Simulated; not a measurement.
# YSb: a single-point run

The task is a single-point run on YSb. The structure is shown as the input types it. The cell is built on a prototype (zincblende) and needn't be the phase found in nature.

Method: density functional or hybrid calculation with the settings of its input, plane waves (as first typed).

1 further run of the same task is left out (it didn't finish).

**1. The starting structure**

The structure is cubic, space group F-43m (No. 216). Conventional cell: a = 6.937 Å, b = 6.937 Å, c = 6.937 Å, α = 90.00°, β = 90.00°, γ = 90.00°. Y (site symmetry -43m) has 4 Sb at 3.00 Å as nearest neighbours. Sb (site symmetry -43m) is surrounded by 4 Y at 3.00 Å.

Structure file:

```xyz
2
Lattice="0.0000 3.4683 3.4683 3.4683 0.0000 3.4683 3.4683 3.4683 0.0000" Properties=species:S:1:pos:R:3 pbc="T T T"
Y     0.0000    0.0000    0.0000
Sb    1.7341    1.7341    1.7341
```

**2. Running it**

File input.yaml:

```yaml
crystal:
  lattice:
    - [0.0, 3.4682596704, 3.4682596704]
    - [3.4682596704, 0.0, 3.4682596704]
    - [3.4682596704, 3.4682596704, 0.0]
  atoms:
    - { symbol: "Y", position: [0.0, 0.0, 0.0] }
    - { symbol: Sb, position: [0.25, 0.25, 0.25] }
kpoints:
  mp_grid: { grid: [2, 4, 6] }
hamiltonian:
  xc: pbe
scf:
  occupations: { method: fixed }
  n_extra_bands: 4
output:
  forces: true
  stress: true
  eigenvalues: true
```

Launch:

```sh
$ dft run input.yaml --threads 4 --pin off --max-ram 3686MiB --backend cpu --events-out ev --progress --plain --runs-dir out
```

Q: Will this input give a usable result? If not, why, and what should change?

The program finished normally, with warnings (symmetry narrowed by mesh). Its log warns: «crystal.symmetry: narrowed to the stabiliser of the k-point mesh — unitary ops 24 → 2; excluded 22 operations that carry a point of the 2×4×6 mesh (shift [0, 0 ...»

Look at the input: kpoints.mp_grid.grid is [2, 4, 6]. The mesh doesn't respect the lattice's symmetry: fewer operations survive, and spurious anisotropy appears.

The test: set kpoints.mp_grid.grid to [4, 4, 4].

Of two timed runs behind this (inputs of 2 atoms), the shorter needed 0.57 s of wall time and the longer 1.1 s, on 4 threads of Arm Neoverse V1. For example: PBE single point, 0.57 s. The hosts were shared, so the times are rough. The program was a development build.
